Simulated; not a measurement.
Level of theory: DFT PBE, scalar-relativistic, plane waves, PAW. All cells share a 420 eV cutoff and Γ-centred k meshes spaced at most about 0.3 Å⁻¹ (about 0.25 or finer for metals, 2π included). No spin polarisation.

Temperature and zero-point effects are left out.

Two relaxed structures of Sc2GaSbAs2:

A.

```cif
data_structure
_symmetry_space_group_name_H-M 'I4/mmm'
_symmetry_Int_Tables_number 139
_cell_length_a 5.2525
_cell_length_b 5.2525
_cell_length_c 11.1729
_cell_angle_alpha 90.000
_cell_angle_beta 90.000
_cell_angle_gamma 90.000
_cell_volume 308.25
loop_
_atom_site_label
_atom_site_type_symbol
_atom_site_symmetry_multiplicity
_atom_site_Wyckoff_symbol
_atom_site_fract_x
_atom_site_fract_y
_atom_site_fract_z
_atom_site_occupancy
Sc1 Sc 4 d 0.00000 0.50000 0.25000 1
Ga1 Ga 2 a 0.00000 0.00000 0.00000 1
Sb1 Sb 2 b 0.50000 0.50000 0.00000 1
As1 As 4 e 0.00000 0.00000 0.22594 1
```

B.

```cif
data_structure
_symmetry_space_group_name_H-M 'P4/mmm'
_symmetry_Int_Tables_number 123
_cell_length_a 4.4365
_cell_length_b 4.4365
_cell_length_c 8.1166
_cell_angle_alpha 90.000
_cell_angle_beta 90.000
_cell_angle_gamma 90.000
_cell_volume 159.75
loop_
_atom_site_label
_atom_site_type_symbol
_atom_site_symmetry_multiplicity
_atom_site_Wyckoff_symbol
_atom_site_fract_x
_atom_site_fract_y
_atom_site_fract_z
_atom_site_occupancy
Sc1 Sc 2 f 0.00000 0.50000 0.00000 1
Ga1 Ga 1 b 0.00000 0.00000 0.50000 1
Sb1 Sb 1 d 0.50000 0.50000 0.50000 1
As1 As 2 g 0.00000 0.00000 0.19281 1
```

Problem. Which is lower in energy, and by how much?

Solution. A is lower, by 0.35 eV/atom. A has space group I4/mmm (No. 139), 25.7 Å³/atom and no gap on its mesh; B has space group P4/mmm (No. 123), 26.6 Å³/atom and no gap. Counting As or Sb atoms around Ga and Sc (for each partner element, those within 1.25 times its shortest distance or 1.15 times the sum of covalent radii, where it is the nearest in units of that sum or under 1.3; a plus sign parts groups by distance over the sum of covalent radii), A has Sc 4+4, Ga 2 and B has Sc 4, Ga 2+4. The denser one is the lower, and pressure would at first widen the difference. In A, around Sc lie 4 As at 2.64 Å, 4 Sc at 3.71 Å, 4 Ga at 3.83 Å and 4 Sb at 3.83 Å; around Ga lie 2 As at 2.52 Å; Sb is surrounded by 2 As at 3.06 Å; As has 1 Ga at 2.52 Å, 4 Sc at 2.64 Å and 1 Sb at 3.06 Å. In B, Sc has 4 As at 2.71 Å and 4 Sc at 3.14 Å; Ga has 2 As at 2.49 Å and 4 Sb at 3.14 Å; Sb is surrounded by 4 Ga at 3.14 Å; As has 1 Ga at 2.49 Å, 4 Sc at 2.71 Å and 1 As at 3.13 Å. Both come from invented guesses. The lowest form computed isn't among them: it has space group P-4m2 (No. 115), 21.0 Å³/atom and lies 208 meV/atom below the best shown.

Spin–orbit coupling, which can matter for Sb, is left out. Cells relaxed within their symmetry can be saddle points. Some types were kept out of the candidates beforehand, so the set may lack a known form.
